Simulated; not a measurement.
Theory: DFT PBE, scalar-relativistic, plane waves, PAW. All cells share a 420 eV cutoff and Γ-centred k meshes spaced about 0.3 Å⁻¹ or finer (0.25 for metals, 2π included). No spin polarisation.

Structures of Sn3TeS2, relaxed with PBE:

A.

```cif
data_structure
_symmetry_space_group_name_H-M 'P-3m1'
_symmetry_Int_Tables_number 164
_cell_length_a 4.2700
_cell_length_b 4.2700
_cell_length_c 10.4177
_cell_angle_alpha 90.000
_cell_angle_beta 90.000
_cell_angle_gamma 120.000
_cell_volume 164.50
loop_
_atom_site_label
_atom_site_type_symbol
_atom_site_symmetry_multiplicity
_atom_site_Wyckoff_symbol
_atom_site_fract_x
_atom_site_fract_y
_atom_site_fract_z
_atom_site_occupancy
Sn1 Sn 1 b 0.00000 0.00000 0.50000 1
Sn2 Sn 2 d 0.33333 0.66667 0.80989 1
Te1 Te 1 a 0.00000 0.00000 0.00000 1
S1 S 2 d 0.33333 0.66667 0.34421 1
```

B.

```cif
data_structure
_symmetry_space_group_name_H-M 'Immm'
_symmetry_Int_Tables_number 71
_cell_length_a 4.2543
_cell_length_b 6.1065
_cell_length_c 12.7749
_cell_angle_alpha 90.000
_cell_angle_beta 90.000
_cell_angle_gamma 90.000
_cell_volume 331.88
loop_
_atom_site_label
_atom_site_type_symbol
_atom_site_symmetry_multiplicity
_atom_site_Wyckoff_symbol
_atom_site_fract_x
_atom_site_fract_y
_atom_site_fract_z
_atom_site_occupancy
Sn1 Sn 2 d 0.00000 0.50000 0.00000 1
Sn2 Sn 4 j 0.50000 0.00000 0.81671 1
Te1 Te 2 a 0.00000 0.00000 0.00000 1
S1 S 4 i 0.50000 0.50000 0.83789 1
```

With PBE the energies per atom relative to A are: B +26 meV.

Question: What do the differences become with r2SCAN (500 eV) at these PBE geometries?

Answer: The order stays A < B.

| cell | group | coarse PBE screen (meV/atom, to 10) | PBE, fine mesh (meV/atom) | r2SCAN at the PBE cell (meV/atom) | r2SCAN pressure (GPa) | gap PBE (eV) | gap r2SCAN (eV) |
| --- | --- | --- | --- | --- | --- | --- | --- |
| A | P-3m1 | 0 | 0 | 0 | -1.0 | 0.20 | 0.08 |
| B | Immm | 30 | 26 | 27 | -0.9 | 0.05 | 0.19 |

Energies count from A, gaps are read on the mesh, and pressure is positive in compression.

These runs have no spin–orbit coupling, which can matter for Te. Kohn–Sham gaps at this level usually fall short of measured ones. The missing spin–orbit coupling can work the other way here. Small gaps are read on the mesh alone, and bands can cross between its points. A has imaginary phonons (to 58i cm⁻¹), so it is a saddle point at this level. Other cells relaxed within their symmetry can be saddle points.

Wall time of the runs, where recorded: r2SCAN single point (2 runs, 6 atoms), 58 s to 2.4 min each on one thread; PBE cell relaxation (2 runs, 6 atoms), 2.2 to 5.1 min each on one thread; PBE phonon run, 14 min on 3 threads. They ran on Arm Neoverse V2. Launch command of the longest: `dft run input.yaml --threads 3 --pin off --max-ram 7680MiB --backend cpu --events-out ev --progress --plain --runs-dir out`. This isn't a like-for-like benchmark. The hosts were shared, so the times are rough. The program was a development build.
